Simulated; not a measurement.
Here is an unrelaxed guess for Zr2TaO6.

```cif
data_structure
_symmetry_space_group_name_H-M 'Fm-3m'
_symmetry_Int_Tables_number 225
_cell_length_a 7.1254
_cell_length_b 7.1254
_cell_length_c 7.1254
_cell_angle_alpha 90.000
_cell_angle_beta 90.000
_cell_angle_gamma 90.000
_cell_volume 361.76
loop_
_atom_site_label
_atom_site_type_symbol
_atom_site_symmetry_multiplicity
_atom_site_Wyckoff_symbol
_atom_site_fract_x
_atom_site_fract_y
_atom_site_fract_z
_atom_site_occupancy
Zr1 Zr 8 c 0.25000 0.75000 0.75000 1
Ta1 Ta 4 a 0.00000 0.00000 0.00000 1
O1 O 24 e 0.23963 0.00000 0.00000 1
```

All numbers below come from an electronic-structure code, DFT PBE, scalar-relativistic, plane waves, PAW. Plane waves to 420 eV, a k mesh through Γ of 4×4×4 on the computed 9-atom cell and Gaussian smearing (0.10 eV); no spin polarisation.

Formation energies are uncorrected and refer to the elements' standard structures at the same level (O₂ as a molecule).

Q: How far from equilibrium is it?

A: The pressure is 86.5 GPa (it wants to expand), the largest force is 14.40 eV/Å, and the energy is −1.08 eV/atom against the elements. The shortest distance is 1.71 Å.

Q: How much does it gain on relaxing, and where does it end?

A: Relaxing gains about 0.91 eV/atom (the start's value is from the coarse mesh, so the gain is rough) in 11 ionic steps and ends at −1.99 eV/atom on the finer mesh. The symmetry stays Fm-3m (No. 225). The volume per atom grows by 13.2 %, from 10.0 to 11.4 Å³. The shortest distance goes from 1.71 Å (Ta–O) to 1.94 Å (Ta–O). Conventional cell: a = 7.425 Å. Zr has 12 O at 2.63 Å and 4 Ta at 3.22 Å; around Ta lie 6 O at 1.94 Å and 8 Zr at 3.22 Å; O has 1 Ta at 1.94 Å, 4 O at 2.51 Å and 4 Zr at 2.63 Å.

The last run used a 10×10×10 mesh for its 9-atom cell and Gaussian smearing of 0.10 eV. These runs have no spin–orbit coupling, which can matter for Ta. An odd number of electrons in the primitive cell allows no gap without spin; a larger cell or a magnetic state could open one. The relaxation can't lower the symmetry of the start. A structure relaxed within its symmetry needn't be a true minimum.

Wall-clock times with 9 atoms in the input, where recorded: PBE single point (3 runs), 2.9 to 11 s each; PBE cell relaxation (2 runs), 21 to 65 s each. They ran on one thread of Arm Neoverse V1. Launch command: `dft run input.yaml --threads 1 --pin off --max-ram 2048MiB --backend cpu --events-out ev --progress --plain --runs-dir out`. Each time covers all that its run computed. The hosts were shared, so the times are rough. The program was a development build.
